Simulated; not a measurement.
**Trial structures of Al₂InN₃: starts and ends**

Computed with DFT PBE, scalar-relativistic, plane waves, PAW. Settings: cutoff 420 eV, Γ-centred meshes spaced at most about 0.3 Å⁻¹, and about 0.25 Å⁻¹ or finer for metals (2π included), Gaussian smearing. No spin polarisation in the final relaxations.

Each guess was relaxed in cell and atoms at zero pressure, within the symmetry of its start. All energies are static (0 K, no zero-point motion). Coordination counts N atoms around Al and In (those within 1.25 times the shortest such distance or 1.15 times the sum of covalent radii; a plus sign parts nearer from farther groups; the shortest distance is added where it is long for a bond; a slash parts the counts of unlike sites).

```
guess      made from  start group  V start (Å³/atom)  end group  V end (Å³/atom)  coordination at the end  gap on mesh (eV)  E over the lowest end (meV/atom)
    1  Dy2CuAg3 type         P4mm               14.5       P4mm             12.7         Al 1+4/6, In 4+1              0.59                               206
    2    random cell         Pmmm               15.4       Pmmm             14.0               Al 4, In 4                 0                              1452
    3   LaB2Ir3 type       P6/mmm               13.6     P6/mmm             11.4   Al 6, In 12 from 3.0 Å                 0                               723
    4   CaSm2S3 type        P-3m1               13.3      P-3m1              9.9               Al 6, In 6              2.37                                 0
    5  CeGa2Ni3 type         Cmmm               13.3          ?                ?                        ?                 ?                                 ?
    6    random cell        P-3m1               25.8      P-3m1             12.3               Al 2, In 2                 0                              1090
```

Guess 5 as it starts:

Space group Cmmm (No. 65). a = 4.933 Å, b = 8.187 Å, c = 3.944 Å, α = 90.00°, β = 90.00°, γ = 90.00°
```
atom  site  symmetry       x       y       z
  Al    4f     ..2/m  0.2500  0.2500  0.5000
  In    2b       mmm  0.5000  0.0000  0.0000
   N    4i       m2m  0.5000  0.3334  0.0000
   N    2d       mmm  0.0000  0.0000  0.5000
```

Question: Fill in the missing row: what does this guess relax into, and where does it rank?

Answer: It ends in space group Cmmm (No. 65), with a = 5.063 Å, b = 10.823 Å, c = 2.766 Å, 12.6 Å³/atom and no gap. It lies 0.71 eV/atom over the lowest end, above guess 1 and below guess 3. Counting N atoms around Al and In, this end has Al 4, In 2 and the lowest (guess 4) has Al 6, In 6.

```
Al In N
1.0
     2.53133   -5.41158    0.00000
     2.53133    5.41158    0.00000
     0.00000    0.00000    2.76568
Al In N
2 1 3
Cartesian
  1.2657 2.7058 1.3828
  1.2657 -2.7058 1.3828
  2.5313 0.0000 0.0000
  2.5313 2.3039 0.0000
  2.5313 -2.3039 0.0000
  0.0000 0.0000 1.3828
```

The zero of energy is the elements' standard structures at the same level (N₂ as a molecule); no fitted shifts are applied.

Question: Is the lowest end bound against the elements?

Answer: Yes: its formation energy is −0.545 eV/atom. A negative formation energy is needed for stability but isn't enough: competing phases decide.

The k mesh leaves some 4 meV/atom of noise in the energy of each metallic cell. No dispersion correction is applied, so the spacing and binding between layers, chains or molecules are poorly described (P4mm), and this can change margins and order among such cells. Kohn–Sham gaps at this level usually fall short of measured ones. The zero gap of P-3m1 at 12.3 Å³/atom may come from the functional, which often closes small gaps. A magnetic state wasn't ruled out in cells without spin, among them P4mm, P6/mmm, P-3m1 at 12.3 Å³/atom, Pmmm. Cells relaxed within their symmetry can be saddle points. A lower structure may well exist outside this small set. Some candidate types were left out of the draw beforehand, so a known form may be missing.

Timing: 6 of the runs behind this (PBE cell relaxation; inputs of 6 atoms) took 40 s to 3.5 min of wall time each (median 2.3 min), on one thread of AMD EPYC (Zen 3). Launch command: `dft run input.yaml --threads 1 --pin off --max-ram 2560MiB --backend cpu --events-out ev --progress --plain --runs-dir out`. The hosts were shared with other jobs. The program was a development build.
